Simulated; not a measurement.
A relaxation of cell and atoms of B4Sb3As as one 8-atom ordering on the zincblende lattice with a PAW code, at the level PBE. The start is a rough guess from atomic radii.

```yaml
crystal:
  lattice:
    - [1.776839447, 1.025858733, 11.6062666667]
    - [-1.776839447, 1.025858733, 11.6062666667]
    - [0.0, -2.0517174661, 11.6062666667]
  atoms:
    - { symbol: As, position: [0.0, 0.0, 0.0] }
    - { symbol: Sb, position: [0.75, 0.75, 0.75] }
    - { symbol: Sb, position: [0.5, 0.5, 0.5] }
    - { symbol: Sb, position: [0.25, 0.25, 0.25] }
    - { symbol: B, position: [0.6875, 0.6875, 0.6875] }
    - { symbol: B, position: [0.4375, 0.4375, 0.4375] }
    - { symbol: B, position: [0.1875, 0.1875, 0.1875] }
    - { symbol: B, position: [0.9375, 0.9375, 0.9375] }
kpoints:
  mp_grid: { grid: [8, 8, 8] }
hamiltonian:
  xc: pbe
scf:
  occupations: { method: fermi_dirac, width: 0.02 }
relax:
  f_tol: 0.005
  cell: {}
output:
  write_density: true
  write_potential: true
  elf: true
  volumetric_format: npy
```

In the abridged output below, numbers in square brackets stand for lines, or ends of lines, that were taken out.
```
Functional definition: PBE
Crystal: 8 atoms, lattice volume = 126.934 Å³
Basis set: ecut = 420 eV, 2439 PW (Γ), FFT grids on a1−a2, a2, −a2+a3
Bands: 44, of which v1, the nominal top of the filled ones, is band 36 counted from 1 (35 counted from 0)
[1]
preconditioner: auto → Resta (q_TF=auto, 2.482 Å⁻¹)  ε∞=4.7  [insulator: Δε(μ)=0.765 eV  σ=0.020 eV  ℏωp=18.6 eV]
relax step 1: F+E_penalty+E_count = -24930.18283867 eV  max|allowed force component| = 1.566e0 eV/Å  Δτ_max = 0.0000 Å  P = +11.119 GPa  Ω = 126.934 Å³
--- Relaxed structure (6 steps of the walk, 6 accepted, 1 SCFs on fresh bases) ---
[2]
```

Problem. Give the withheld lines. They hold the relaxed structure, the symmetry found.

Solution.
```
[1]
Symmetry: 6 space group operations
Space group: R3m (ITA 160)
[2]
  F+E_penalty+E_count = -24930.75159471 eV   max|allowed force component| = 4.840e-4 eV/Å
  cell:  # Å, volume = 137.8980 Å³
    - [1.826882, 1.054751, 11.927416]
    - [-1.826882, 1.054751, 11.927416]
    - [0.000000, -2.109502, 11.927416]
  atoms:
    - { symbol: As, position: [-0.000968, -0.000968, -0.000968] }
    - { symbol: Sb, position: [0.748043, 0.748043, 0.748043] }
    - { symbol: Sb, position: [0.500211, 0.500211, 0.500211] }
    - { symbol: Sb, position: [0.252346, 0.252346, 0.252346] }
    - { symbol: B, position: [0.684034, 0.684034, 0.684034] }
    - { symbol: B, position: [0.436571, 0.436571, 0.436571] }
    - { symbol: B, position: [0.188752, 0.188752, 0.188752] }
    - { symbol: B, position: [0.941011, 0.941011, 0.941011] }
```
Only the leading digits can be foreseen; the rest is this run's record.

Run as `dft run input.yaml --threads 4 --pin off --max-ram 6451MiB --backend cpu --events-out ev --progress --plain --runs-dir out`. It took 82 s on 4 threads of Arm Neoverse V1, on a shared host; peak host memory 0.66 GiB.

Note: simulated data, non-magnetic, for a generated structure that need not be the stable one.
